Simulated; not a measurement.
# EuCd2As2: the cost of one run

Method: DFT PBE+U (U_eff = 6 eV on Eu 4f), scalar-relativistic, plane waves, PAW.

## 1. The structure to begin with

It takes space group P-3m1 (No. 164, trigonal). The conventional cell has a = 4.511 Å, b = 4.511 Å, c = 7.375 Å, α = 90.00°, β = 90.00°, γ = 120.00°. Eu (site symmetry -3m) has 6 As at 3.17 Å as nearest neighbours. Cd (site symmetry 3m) is surrounded by 4 As at 2.76 to 2.87 Å. As (site symmetry 3m) is surrounded by 4 Cd at 2.76 to 2.87 Å and 3 Eu at 3.17 Å.

Structure file:

```
Eu Cd As
1.0
     4.51054    0.00000    0.00000
    -2.25527    3.90624    0.00000
     0.00000    0.00000    7.37528
Eu Cd As
1 2 2
Direct
  0.00000 0.00000 0.00000
  0.66667 0.33333 0.36680
  0.33333 0.66667 0.63320
  0.66667 0.33333 0.75593
  0.33333 0.66667 0.24407
```

An earlier run at PBE+U (U_eff = 6 eV on Eu 4f) left this cell at 25.989 Å³/atom and -0.01 GPa (4×4×4 mesh).

## 2. Ferromagnetic, larger cell

Input file input.yaml:

```yaml
crystal:
  lattice:
    - [4.5105364526, 0.0, 0.0]
    - [-2.2552682263, 3.9062391527, 0.0]
    - [0.0, 0.0, 14.7505571152]
  atoms:
    - { symbol: Eu, position: [0.0, 0.0, 0.0], spin: 7.0 }
    - { symbol: Cd, position: [0.6666666667, 0.3333333333, 0.1834011915] }
    - { symbol: Cd, position: [0.3333333333, 0.6666666667, 0.3165988085] }
    - { symbol: As, position: [0.6666666667, 0.3333333333, 0.3779671209] }
    - { symbol: As, position: [0.3333333333, 0.6666666667, 0.1220328791] }
    - { symbol: Eu, position: [0.0, 0.0, 0.5], spin: 7.0 }
    - { symbol: Cd, position: [0.6666666667, 0.3333333333, 0.6834011915] }
    - { symbol: Cd, position: [0.3333333333, 0.6666666667, 0.8165988085] }
    - { symbol: As, position: [0.6666666667, 0.3333333333, 0.8779671209] }
    - { symbol: As, position: [0.3333333333, 0.6666666667, 0.6220328791] }
basis:
  ecutwfc: 300
  ecutrho_ratio: 4
kpoints:
  mp_grid: { grid: [4, 4, 1] }
hamiltonian:
  xc: pbe
  hubbard: { sites: [{ species: Eu, l: f, u_eff: 6.0 }] }
scf:
  occupations: { method: gaussian, width: 0.05 }
output:
  forces: true
  stress: true
  eigenvalues: true
  populations: true
  hubbard: { sites: [{ species: Eu, l: f }] }
magnetization:
  spin_polarized: true
```

Command:

```bash
> dft run input.yaml --threads 4 --pin off --max-ram 10240MiB --backend cpu --events-out ev --progress --plain --runs-dir out
```

**Question.** How long does this run take on 4 threads of Arm Neoverse V1, shared host, and how much memory does it need?

About 12 s, with a peak of 0.74 GiB.
